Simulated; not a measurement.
**Mg started in the widest void in β-Si3N4, 43 atoms, charge 0 (first site at 0.068, 0.075, 0.448 in fractions of the cell)**

All numbers come from an electronic-structure code (PAW, plane waves, no spin–orbit coupling) at the single k point (¼, ¼, ¼) without its symmetry partners. The atoms were relaxed with PBEsol in a fixed cell; other functionals are single points on those atoms unless said otherwise. The valence top and gap of the host come from its small cell on a dense mesh, with the band extrema sought between the mesh points, lined up by the mean potential, PBEsol gap 4.19 eV, HSE06 gap 5.76 eV.

Cell: a = 7.625 Å, b = 7.625 Å, c = 8.731 Å, α = 90.00°, β = 90.00°, γ = 120.00°.

Nearest atoms after relaxation, from the placed atom (for vacancies from the middle of the vacant sites): N at 2.22 Å, N at 2.29 Å, N at 2.33 Å, Si at 2.60 Å, Si at 2.69 Å, N at 2.72 Å, Si at 2.79 Å, N at 2.83 Å.

Chemical potentials μ are those of reference phases of the elements at zero temperature by the same functional (the usual solids, diamond for C, grey Sn, and the molecules H2, N2, O2, F2, Cl2, Br2 and S8).

| functional | E(defect) − E(host) − Σ nμ + q·E_VBM (eV) | monopole (eV) | alignment (eV) | formation energy at E_F = VBM (eV) | moment (μB) | wall time, shared host |
| --- | --- | --- | --- | --- | --- | --- |
| PBEsol | 4.34 | 0.00 | 0.00 | 4.34 | 0 (no spin) | 19 s on NVIDIA H100 (relaxation) |
| HSE06 | 5.05 | 0.00 | 0.00 | 5.05 | 0 (no spin) | 13 s on NVIDIA H100 |

HSE06 one-electron levels near the gap (the ten most localised at most), from the host's valence top:

```
level (eV)  spin  filling  atoms sharing it  element of the atom with most weight
      2.89  both     2.00               7.1                                    Mg
      5.97  both     0.00              18.9                                spread
```

All elements are taken at their own reference at once; growth conditions shift these energies, within the limits that competing phases set.

One k point and a cell of this size can leave errors of several tenths of an eV in such numbers.
